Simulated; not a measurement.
All numbers below come from DFT PBE, scalar-relativistic, plane waves, PAW. All cells share a 420 eV cutoff and Γ-centred k meshes spaced about 0.3 Å⁻¹ or finer (0.25 for metals, 2π included). No spin polarisation.

These are static total energies at zero pressure.

Two relaxed structures of Hf₂NbO₂:

A.

```xyz
5
Lattice="3.2249 0.0000 0.0000 -1.6125 2.7929 0.0000 0.0000 0.0000 9.7953" Properties=species:S:1:pos:R:3 pbc="T T T"
Hf    1.6125    0.9310    7.3050
Hf    0.0000    1.8619    2.4902
Nb    0.0000    0.0000    0.0000
O     0.0000    1.8619    6.3903
O     1.6125    0.9310    3.4049
```

B.

```xyz
5
Lattice="-1.6037 1.6037 6.6004 1.6037 -1.6037 6.6004 1.6037 1.6037 -6.6004" Properties=species:S:1:pos:R:3 pbc="T T T"
Hf    0.0000    0.0000    1.8898
Hf    0.0000    0.0000   11.3110
Nb    0.0000    0.0000    6.6004
O     0.0000    0.0000    8.9856
O     0.0000    0.0000    4.2153
```

Problem. Which is lower in energy, and by how much?

Solution. B is lower, by 12 meV/atom. A has space group P-3m1 (No. 164), 17.6 Å³/atom and no gap on its mesh; B has space group I4/mmm (No. 139), 13.6 Å³/atom and no gap. Counting O atoms around Hf and Nb (those within 1.25 times the shortest such distance or 1.15 times the sum of covalent radii; the shortest distance is added where it is long for a bond), A has Hf 3, Nb 6 from 3.9 Å and B has Hf 5, Nb 2. In A, Hf has 3 O at 2.07 Å and 3 Nb at 3.11 Å; around Nb lie 6 Hf at 3.11 Å and 6 Nb at 3.22 Å; O is surrounded by 3 Hf at 2.07 Å. In B, Hf has 5 O at 2.32–2.33 Å, 4 Nb at 2.95 Å and 4 Hf at 3.21 Å; Nb has 2 O at 2.39 Å and 8 Hf at 2.95 Å; O has 5 Hf at 2.32–2.33 Å and 1 Nb at 2.39 Å. Both come from trial cells of a structure search.

For metals, differences of a few meV/atom aren't resolved. Weakly bound directions are ill-defined at this level, which has no dispersion term (P-3m1), and this can change margins and order among such cells. Spin–orbit coupling, which can matter for Hf, is left out. In P-3m1, I4/mmm an odd number of electrons in the primitive cell allows no gap without spin; a larger cell or a magnetic state could open one. A magnetic state wasn't ruled out in cells without spin, among them P-3m1. With atoms moved at random, A and B came back.

Wall time of the runs, where recorded: PBE cell relaxation (2 runs, 5 atoms), 3.3 to 5.8 min each on one thread; PBE phonon run, 9.8 min on 3 threads. They ran on Intel Xeon at 2.7 GHz. Launch command of the longest: `dft run input.yaml --threads 3 --pin off --max-ram 7680MiB --backend cpu --events-out ev --progress --plain --runs-dir out`. This isn't a like-for-like benchmark. The hosts were shared, so the times are rough. The program was a development build.
